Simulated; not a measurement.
ZnSnN2, ordered on the zincblende lattice (P-4m2) with 4 atoms a cell, relaxed with r2SCAN. Space group P-4m2 (No. 115), tetragonal; conventional cell a = 3.382 Å, c = 4.700 Å, 13.44 Å³ an atom. Around Zn lie 4 N at 2.05 Å; around N lie 2 Zn at 2.05 Å and 2 Sn at 2.07 Å; around Sn lie 4 N at 2.07 Å.

The axes x, y and z are those of this cell:
```xyz
4
Lattice="3.3820 0.0000 0.0000 0.0000 3.3820 0.0000 0.0000 0.0000 4.6996" Properties=species:S:1:pos:R:3 pbc="T T T"
Zn    0.0000    0.0000    0.0000
N     0.0000    1.6910    1.1507
Sn    1.6910    1.6910    2.3498
N     1.6910    0.0000    3.5490
```

Unstrained: The r2SCAN gap is direct at Γ: 0.317 eV. With HSE06 the gap is 1.089 eV and direct, at Γ. Meshes: r2SCAN 8×8×6, HSE06 6×6×4. Strains are changes of length per length. After each strain the atoms were relaxed again with r2SCAN within the symmetry that the strain leaves, so tilts or polar shifts that break it weren't tested; points keep the names that they have in the unstrained zone. These are computed values for a spin-unpolarised cell that may be hypothetical; none is a measurement.

(1) Apply uniaxial -3.04 % along z, other directions held. How far does the gap move, against the unstrained cell?

(2) Estimate what biaxial -4.89 % in x and y, z held does to the gap.

## Answers

(1) r2SCAN: the gap goes from 0.317 to 0.316 eV (-0.001 eV); with r2SCAN the top three valence levels at Γ, grouped 2+1 from the top over 2 meV, become 1+2 over 113 meV. HSE06: the gap goes from 1.089 to 1.105 eV (+0.016 eV). The r2SCAN energy rises by 7.5 meV an atom.

(2) r2SCAN: the gap goes from 0.317 to 0.554 eV (+0.237 eV); with r2SCAN the top three valence levels at Γ, grouped 2+1 from the top over 2 meV, become 2+1 over 191 meV. HSE06: the gap goes from 1.089 to 1.443 eV (+0.354 eV). The r2SCAN energy rises by 79.9 meV an atom.

No spin-orbit coupling is included; it can move band edges with weight on the heavy atoms by tenths of an eV.

The meshes of the hybrids are coarse, so their gaps aren't converged to the digits shown.

The splittings at Γ are without spin-orbit coupling, which regroups them where it is of like size or larger.

Cost: 9 timed runs behind this (inputs of 4 atoms) needed 5.3 s to 1.8 min of wall time each (median 30 s), on 2 to 4 threads of Arm Neoverse V1 (where recorded). For example: r2SCAN single point (3 runs), 5.3 to 14 s each on 2 to 4 threads; r2SCAN relaxation, 30 s on 2 threads; HSE06 single point (3 runs), 55 s to 1.8 min each on 2 to 4 threads. Launch command of the longest: `dft run input.yaml --threads 2 --pin off --max-ram 2211MiB --backend cpu --events-out ev --progress --plain --runs-dir out`. Each time covers all that its run computed. Some hosts were shared, and the program was a development build.
